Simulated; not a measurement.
# EuSe in the WC-type structure

Computed with an electronic-structure code (plane waves, PAW, 420 eV cutoff): PBE+U (U_eff = 6 eV on Eu 4f), scalar-relativistic, collinear spin, 6×6×6 k-mesh, Gaussian smearing of 0.05 eV; PAW files: the program's generated set soft_2.

```
Eu Se
1.0
     4.25943    0.00000    0.00000
    -2.12972    3.68878    0.00000
     0.00000    0.00000    3.90767
Eu Se
1 1
Direct
  0.00000 0.00000 0.00000
  0.66667 0.33333 0.50000
```

This is a trial structure; measured cells of the compound in the Crystallography Open Database are in space group Fm-3m (rock salt).

Magnetic state: ferromagnetic, site spin moments Eu 6.91; Se -0.07 μB.

The cell is relaxed to zero pressure at this level.

Elastic constants come from the stress of slightly strained cells with relaxed atoms, in GPa, Voigt order xx, yy, zz, yz, xz, xy in the Cartesian frame of the vectors above.

```
 66.5  30.2  14.3   0.0   0.0   0.0
 30.2  66.5  14.3   0.0   0.0   0.0
 14.3  14.3 117.6   0.0   0.0   0.0
  0.0   0.0   0.0  16.2   0.0   0.0
  0.0   0.0   0.0   0.0  16.2   0.0
  0.0   0.0   0.0   0.0   0.0  18.2
```

Task: Work out the Voigt, Reuss and Hill moduli.

Result: Voigt: K = (C11 + C22 + C33 + 2(C12 + C13 + C23))/9 = 41 GPa, G = (C11 + C22 + C33 − C12 − C13 − C23 + 3(C44 + C55 + C66))/15 = 23 GPa. Reuss, from the compliances S = C⁻¹: K = 40 GPa, G = 19.5 GPa. Hill means: K = 40 GPa, G = 21 GPa.

Task: And Young's modulus, Poisson's ratio, Pugh's ratio and the anisotropy?

Result: E = 9KG/(3K + G) = 54 GPa, ν = (3K − 2G)/(6K + 2G) = 0.28, K/G = 1.90 (over the 1.75 that Pugh's rule, made for metals, takes as the line between brittle and ductile), universal anisotropy index 5G_V/G_R + K_V/K_R − 6 = 0.89. The eigenvalues of C are 16.2, 16.2, 18.2, 36, 84, 130 GPa, all positive.

Task: What sound velocities and Debye temperature follow for a polycrystal?

Result: With a density of 6.246 g/cm³ (mean mass 115.5 u, 30.70 Å³/atom), K = 40.4 and G = 21.21 GPa from the unrounded constants, v_l = √((K + 4G/3)/ρ) = 3320 m/s and v_t = √(G/ρ) = 1840 m/s. The mean [(1/v_l³ + 2/v_t³)/3]^(−1/3) is 2050 m/s, and θ_D = (ħ/k_B)(6π²/V)^(1/3) v_m ≈ 200 K, with V the volume an atom. This is the low-temperature, elastic estimate.

The equation of state, an independent route, gives B0 = 40 GPa; its match is the Reuss value, 40 GPa, which holds for uniform pressure.

Cost: 2 min on 2 threads of Arm Neoverse V1, with other jobs on the host, peak memory 0.61 GiB.

Scalar-relativistic only: spin–orbit splittings of the heavy atoms' levels are missing. Site moments are of spin, integrated over atomic spheres. The moments were started parallel, and the real magnetic order may be another.
